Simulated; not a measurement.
All numbers below come from DFT PBE, scalar-relativistic, plane waves, PAW. Settings of the last relaxation (8-atom cell): 420 eV, 8×8×8 k points, Gaussian smearing of 0.10 eV, collinear spin.

Formation energies are uncorrected and count from the elements' standard states at the same level.

Question: Suggest a trial structure for a cubic metal that holds N and 2 more elements, with a formation energy near −0.95 eV/atom, a density near 3.59 g/cm³ and a net moment near 0.4 μB per atom, in a cell of 8 atoms.

Answer: Al₃CrN₄, space group P-43m (No. 215). Around Al lie 4 N at 1.91 Å; Cr is surrounded by 4 N at 1.95 Å; around N lie 3 Al at 1.91 Å and 1 Cr at 1.95 Å.

```cif
data_structure
_symmetry_space_group_name_H-M 'P 1'
_symmetry_Int_Tables_number 1
_cell_length_a 4.4362
_cell_length_b 4.4362
_cell_length_c 4.4362
_cell_angle_alpha 90.000
_cell_angle_beta 90.000
_cell_angle_gamma 90.000
_cell_volume 87.30
loop_
_atom_site_label
_atom_site_type_symbol
_atom_site_fract_x
_atom_site_fract_y
_atom_site_fract_z
_atom_site_occupancy
Al1 Al 0.50000 0.00000 0.00000 1
Al2 Al 0.00000 0.00000 0.50000 1
Al3 Al 0.00000 0.50000 0.00000 1
Cr1 Cr 0.50000 0.50000 0.50000 1
N1 N 0.75430 0.24570 0.75430 1
N2 N 0.75430 0.75430 0.24570 1
N3 N 0.24570 0.24570 0.24570 1
N4 N 0.24570 0.75430 0.75430 1
```

| Item | Value |
| --- | --- |
| Volume per atom | 10.91 Å³ |
| Density | 3.59 g/cm³ |
| Energy over the elements | −0.95 eV/atom |
| Gap on the 8×8×8 mesh of the 8-atom cell | 0 eV (a metal) |
| Net moment per atom | 0.38 μB |
| Moment by site | Cr 2.2 μB |

The cell was found from a structure generator's guess, not taken from experiment. Other answers may fit too; this one was computed.

The magnetic state reached may not be the lowest. Symmetry constrained the relaxation, so the result can be a saddle point. Another cell of Al3CrN4 relaxed alike, in P-4m2, lies 66 meV/atom lower, so this cell isn't the stable form at this level. Site moments count only spheres around the atoms; the net moment includes the space between them.

Wall time of the runs with 8 atoms in the input, where recorded: PBE single point, 17 s; PBE cell relaxation (3 runs), 79 s to 7.6 min each. They ran on one thread of Intel Xeon at 2.5 GHz (Skylake/Cascade Lake). Launch command: `dft run input.yaml --threads 1 --pin off --max-ram 2560MiB --backend cpu --events-out ev --progress --plain --runs-dir out`. This isn't a like-for-like benchmark. The hosts were shared, and the program was a development build.
